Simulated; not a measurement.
Elements on the sites of an ideal rock salt lattice, at a guessed lattice constant:

```yaml
crystal:
  lattice:
    - [-4.73837, 4.73837, 0.00000]
    - [-4.73837, 0.00000, 4.73837]
    - [0.00000, 4.73837, 4.73837]
  atoms:
    - { symbol: Ge, position: [0.00000, 0.50000, 0.00000] }
    - { symbol: Ge, position: [0.00000, 0.00000, 0.50000] }
    - { symbol: Ge, position: [0.50000, 0.50000, 0.00000] }
    - { symbol: Ge, position: [0.00000, 0.50000, 0.50000] }
    - { symbol: Ge, position: [0.50000, 0.50000, 0.50000] }
    - { symbol: Se, position: [0.75000, 0.75000, 0.75000] }
    - { symbol: Se, position: [0.25000, 0.75000, 0.75000] }
    - { symbol: Se, position: [0.75000, 0.25000, 0.75000] }
    - { symbol: Se, position: [0.75000, 0.75000, 0.25000] }
    - { symbol: Se, position: [0.25000, 0.25000, 0.75000] }
    - { symbol: Se, position: [0.25000, 0.75000, 0.25000] }
    - { symbol: Se, position: [0.75000, 0.25000, 0.25000] }
    - { symbol: Se, position: [0.25000, 0.25000, 0.25000] }
    - { symbol: Ag, position: [0.00000, 0.00000, 0.00000] }
    - { symbol: Ag, position: [0.50000, 0.00000, 0.00000] }
    - { symbol: Ag, position: [0.50000, 0.00000, 0.50000] }
```

Cell and atoms were relaxed without symmetry on coarser meshes and computed once more. Level of theory: DFT PBE, scalar-relativistic, plane waves, PAW.

Cutoff 420 eV; k points 5×5×5 on the computed 16-atom cell (Γ-centred); Gaussian smearing, width 0.10 eV; no spin polarisation.

The relaxation ran on 3×3×3 k points with a smearing of 0.1 eV, from sites shaken by 0.02 Å.

Question: What does the relaxation give?

Answer: A volume of 21.84 Å³/atom and no gap on the mesh. It lies 0.17 eV/atom below the elements' standard states (static lattices, no corrections for gases). The atoms leave their sites by 0.08 Å (root mean square) and 0.17 Å at most, and the cell stretches by up to 0.9 % at fixed volume.

```
CELL_PARAMETERS angstrom
-5.57131 5.59705 -0.03782
-5.57397 -0.04047 5.60113
0.00056 5.55979 5.56122
ATOMIC_POSITIONS crystal
Ge 0.00195 0.50029 0.99665
Ge 0.97649 0.01707 0.50335
Ge 0.47550 0.50952 0.00774
Ge 0.00165 0.50043 0.50131
Ge 0.50102 0.50185 0.49845
Se 0.76348 0.74445 0.74590
Se 0.26112 0.73817 0.75437
Se 0.75883 0.24732 0.73963
Se 0.75548 0.74314 0.25055
Se 0.24769 0.26078 0.74570
Se 0.26122 0.73814 0.24600
Se 0.75878 0.24743 0.25391
Se 0.25330 0.25351 0.24651
Ag 0.99812 0.00273 0.99951
Ag 0.50011 0.00149 0.00427
Ag 0.50013 0.00124 0.49430
```

Spin polarisation was left out, and a magnetic state may lie lower.

Cost: 2 runs of about 7.8 core-minutes in all (earlier runs that led there not counted), on AMD EPYC 9R45 (Zen 5) (shared hosts).